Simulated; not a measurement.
Structure: a 6-atom cell of MoWS4 built on the 2H bulk structure (relaxed group P-6m2), at its r2SCAN+rVV10 minimum. Space group P-6m2 (No. 187), hexagonal; conventional cell a = 3.171 Å, c = 12.464 Å, 18.09 Å³ an atom. Around Mo lie 6 S at 2.40 Å; around W lie 6 S at 2.41 Å; around S lie 3 W at 2.41 Å; around S lie 3 Mo at 2.40 Å.

```
Mo W S
1.0
     3.17140    0.00000    0.00000
    -1.58570    2.74651    0.00000
     0.00000    0.00000   12.46362
Mo W S
1 1 4
Cartesian
  0.0000 1.8310 6.2318
  1.5857 0.9155 0.0000
  0.0000 1.8310 10.9014
  1.5857 0.9155 7.7880
  0.0000 1.8310 1.5622
  1.5857 0.9155 4.6756
```

3 runs of the program on this cell differ in the functional (and in the settings that go with it). Levels are in eV from each run's valence top; v1 is the last filled band, c1 the first empty one.

Run A, mean stress +2.8 GPa (compression positive):

| point | v5 | v3 | v1 | c1 | c2 | c3 |
| --- | --- | --- | --- | --- | --- | --- |
| Γ | -2.20 | -1.42 | 0.00 | 2.03 | 2.03 | 2.27 |
| M | -2.58 | -1.69 | -1.38 | 1.52 | 2.02 | 2.33 |
| K | -3.82 | -2.80 | -0.55 | 0.94 | 1.28 | 2.00 |
| A | -2.27 | -2.20 | -0.21 | 2.03 | 2.03 | 2.28 |
| L | -2.68 | -1.74 | -1.41 | 1.52 | 2.05 | 2.33 |
| H | -3.55 | -2.94 | -0.58 | 0.94 | 1.28 | 2.27 |

Run B, mean stress -1.8 GPa (compression positive):

| point | v5 | v3 | v1 | c1 | c2 | c3 |
| --- | --- | --- | --- | --- | --- | --- |
| Γ | -2.46 | -1.74 | 0.00 | 3.41 | 3.41 | 3.64 |
| M | -3.05 | -1.99 | -1.62 | 2.81 | 3.37 | 3.73 |
| K | -4.38 | -3.28 | -0.55 | 2.02 | 2.42 | 3.39 |
| A | -2.55 | -2.46 | -0.24 | 3.41 | 3.41 | 3.66 |
| L | -3.14 | -2.04 | -1.65 | 2.81 | 3.41 | 3.72 |
| H | -4.07 | -3.45 | -0.59 | 2.02 | 2.42 | 3.70 |

Run C, mean stress +1.2 GPa (compression positive):

| point | v5 | v3 | v1 | c1 | c2 | c3 |
| --- | --- | --- | --- | --- | --- | --- |
| Γ | -2.34 | -1.54 | 0.00 | 2.17 | 2.17 | 2.39 |
| M | -2.76 | -1.84 | -1.44 | 1.62 | 2.12 | 2.46 |
| K | -4.01 | -2.97 | -0.59 | 0.99 | 1.36 | 2.14 |
| A | -2.42 | -2.34 | -0.23 | 2.17 | 2.17 | 2.40 |
| L | -2.84 | -1.89 | -1.47 | 1.62 | 2.15 | 2.46 |
| H | -3.73 | -3.12 | -0.62 | 1.00 | 1.37 | 2.42 |

Task: Match the runs to PBE, r2SCAN, PBE0.

Result: A is PBE, B is PBE0, C is r2SCAN. In order of the gap: PBE 0.94, r2SCAN 0.99, PBE0 2.02 eV.

Note: simulated data, non-magnetic, for a generated structure that need not be the stable one.

No spin-orbit coupling is included; it can move band edges with weight on the heavy atoms by tenths of an eV.

The program warns that its thresholds are loose for a hybrid's stress.

The meshes of the hybrids are coarse, so their gaps aren't converged to the digits shown.

Time and hardware: 5 timed runs behind this (inputs of 6 atoms) took 11 to 90 s of wall time each (median 27 s), on 2 threads of AMD EPYC 7R13 (Zen 3), plus one NVIDIA H100 GPU for one of the runs. For example: PBE band structure, 11 s on 2 threads; r2SCAN single point, 12 s on 2 threads; PBE0 single point, 27 s on one NVIDIA H100 GPU, with 2 threads; r2SCAN+rVV10 relaxation, 90 s on 2 threads. Launch command of the longest: `dft run input.yaml --threads 2 --pin off --max-ram 29491MiB --backend cpu --events-out ev --progress --plain --runs-dir out`. This isn't a like-for-like benchmark. The hosts were shared with other jobs. The program was a development build.
